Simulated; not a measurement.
Method: DFT PBE, scalar-relativistic, plane waves, PAW. Settings: cutoff 420 eV, Γ-centred meshes spaced at most about 0.3 Å⁻¹, and about 0.25 Å⁻¹ or finer for metals (2π included), Gaussian smearing. No spin polarisation.

The zero of energy is the elements' standard structures at the same level; no fitted shifts are applied. The references include crystalline Hg.

These are static total energies at zero pressure. For metals, differences of a few meV/atom aren't resolved. These runs have no spin–orbit coupling, which can matter for Hg and Te. Kohn–Sham gaps at this level usually fall short of measured ones. The missing spin–orbit coupling can work the other way here. The reference form of Te is held partly by dispersion forces, which this level lacks.

The competitors are the elements and 10 reference phases of this chemical system (from databases or known types, among them Cd2Hg, Cd3Hg, CdHg, CdHg2, CdHg3, CdHgTe2, CdTe, CdTe2), relaxed at the same level; other known phases may be missing.

Problem. Find a crystal containing Cd, Hg and Te that lies within 0.1 eV/atom of the hull of database phases or under it.

Solution. Cd3HgTe4, space group P-4m2 (No. 115), at -0.390 eV/atom against the elements, with a gap of 0.18 eV on its mesh. Cd on a site of symmetry 2mm has 4 Te at 2.87 Å; around Cd on a site of symmetry -4m2 lie 4 Te at 2.87 Å; Hg has 4 Te at 2.88 Å; Te on its first site has 2 Cd at 2.87 Å and 2 Hg at 2.88 Å; 1 more site not described.

```xyz
8
Lattice="4.6874 0.0000 0.0000 0.0000 4.6874 0.0000 0.0000 0.0000 13.2426" Properties=species:S:1:pos:R:3 pbc="T T T"
Cd    0.0000    0.0000    9.9256
Cd    0.0000    0.0000    3.3170
Cd    2.3437    2.3437    6.6213
Hg    2.3437    2.3437    0.0000
Te    2.3437    0.0000   11.5736
Te    0.0000    2.3437    1.6690
Te    2.3437    0.0000    4.9697
Te    0.0000    2.3437    8.2730
```

The lowest competing mixture:

```csv
phase,space group,source,share of atoms,ΔE_f (eV/atom)
CdTe,F-43m (No. 216),COD,0.7500,-0.464
HgTe,F-43m (No. 216),Materials Project,0.2500,-0.175
```

The candidate lies level with it within the noise. The candidate matches no cell in the subsets of the Crystallography Open Database and the Materials Project at hand. Checks: phonons real on a 2×2×1 q mesh, imaginary between its points (to 15i cm⁻¹, which can come from the interpolation). Other answers may fit too; this one was computed.
